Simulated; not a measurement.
# Ge started on an Al site and Ge started on an Al site, 4.37 Å apart on the ideal sites in wurtzite AlN, 96 atoms, charge 0

All numbers come from an electronic-structure code (PAW, plane waves, no spin–orbit coupling) at the single k point (¼, ¼, ¼) without its symmetry partners. The atoms were relaxed with PBEsol in a fixed cell; other functionals are single points on those atoms unless said otherwise. The valence top and gap of the host come from its small cell on a dense mesh, with the band extrema sought between the mesh points, lined up by the mean potential, PBEsol gap 4.09 eV, HSE06 gap 5.54 eV, r²SCAN gap 4.82 eV.

Cell: a = 9.341 Å, b = 10.787 Å, c = 9.967 Å, α = 90.00°, β = 90.00°, γ = 90.00°.

Nearest atoms after relaxation, from the placed atom (for vacancies from the middle of the vacant sites): N at 2.02 Å, N at 2.03 Å, N at 2.03 Å, N at 2.69 Å, Al at 3.10 Å, Al at 3.10 Å, Al at 3.10 Å, Al at 3.10 Å.

Chemical potentials μ are those of reference phases of the elements at zero temperature by the same functional (the usual solids, diamond for C, grey Sn, and the molecules H2, N2, O2, F2, Cl2, Br2 and S8).

| functional | E(defect) − E(host) − Σ nμ + q·E_VBM (eV) | monopole (eV) | alignment (eV) | formation energy at E_F = VBM (eV) | moment (μB) | wall time, shared host |
| --- | --- | --- | --- | --- | --- | --- |
| PBEsol | 8.43 | 0.00 | 0.00 | 8.43 | 0 (no spin) | 63 s on NVIDIA H100 (relaxation) |

**Question.** Estimate the formation energy and moment that HSE06 gives on these atoms.

**Answer.** 9.34 eV at E_F = VBM, moment 0 (no spin). r²SCAN gives 9.58 eV.

HSE06 one-electron levels near the gap (the ten most localised at most), from the host's valence top:

```tsv
level (eV)	spin	filling	atoms sharing it	element of the atom with most weight
-0.15	both	2.00	14.2	N
-0.09	both	2.00	15.2	N
-0.03	both	2.00	11.0	N
0.17	both	2.00	13.2	N
2.95	both	2.00	6.1	Ge
```

r²SCAN one-electron levels near the gap (the ten most localised at most), from the host's valence top:

```
level (eV)  spin  filling  atoms sharing it  element of the atom with most weight
     -0.28  both     2.00              41.0                                spread
     -0.12  both     2.00              12.7                                     N
     -0.05  both     2.00              13.0                                     N
      0.01  both     2.00              10.5                                     N
      0.20  both     2.00              13.3                                     N
      2.77  both     2.00               6.2                                    Ge
```

All elements are taken at their own reference at once; growth conditions shift these energies, within the limits that competing phases set.

One k point and a cell of this size can leave errors of several tenths of an eV in such numbers.
